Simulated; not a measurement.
**BAs (wurtzite): gap against strain (xy shear, engineering strain (angle))**

Wurtzite BAs, relaxed with r2SCAN in a PAW code, then strained (xy shear, engineering strain (angle); angles, axes as in the cell below) with the atoms relaxed again within the symmetry that is left. The symmetry is P6_3mc (No. 186, hexagonal); conventional cell a = 3.365 Å, c = 5.575 Å, 13.67 Å³ an atom. B has 4 As at 2.07–2.09 Å; As has 4 B at 2.07–2.09 Å. Values at 0 K without nuclear motion; spin polarisation is off, and the phase may be a hypothetical one.

```xyz
4
Lattice="3.3655 0.0000 0.0000 -1.6827 2.9146 0.0000 0.0000 0.0000 5.5752" Properties=species:S:1:pos:R:3 pbc="T T T"
B     0.0000    1.9430    0.0024
B     1.6827    0.9715    2.7900
As    0.0000    1.9430    2.0883
As    1.6827    0.9715    4.8759
```

Gaps are the least over each mesh (PBE 12×12×6, r2SCAN 12×12×6, HSE06 6×6×4 when unstrained) and the special points, which keep their unstrained names; stress is the change from the unstrained cell, compression positive.

```
strain (%)  gap, PBE (eV)  gap, r2SCAN (eV)  gap, HSE06 (eV)  edges, HSE06  xy stress, r2SCAN (GPa)  energy rise, r2SCAN (meV/atom)
      -1.5          0.928             1.105            1.564         Γ → M                    +2.19                             1.4
       0.0          1.138             1.327            1.783         Γ → M                     0.00                             0.0
      +5.8          0.339             0.481            0.950         Γ → M                    -8.45                            20.9
```

Q: Estimate the row for a strain of +1.5 %.

A:
```
strain (%)  gap, PBE (eV)  gap, r2SCAN (eV)  gap, HSE06 (eV)  edges, HSE06  xy stress, r2SCAN (GPa)  energy rise, r2SCAN (meV/atom)
      +1.5          0.928             1.105            1.564         Γ → M                    -2.19                             1.4
```

Spin-orbit coupling is left out.

The meshes of the hybrids are coarse, so their gaps aren't converged to the digits shown.

Wall-clock times with 4 atoms in the input: PBE single point (4 runs), 4.7 to 18 s each; r2SCAN single point (4 runs), 10 to 43 s each; HSE06 single point (4 runs), 35 to 93 s each. They ran on 2 to 4 threads of Arm Neoverse V2 (where recorded). The times give a sense of scale, and aren't a controlled comparison. Some hosts were shared, so the times are rough. The program was a development build.
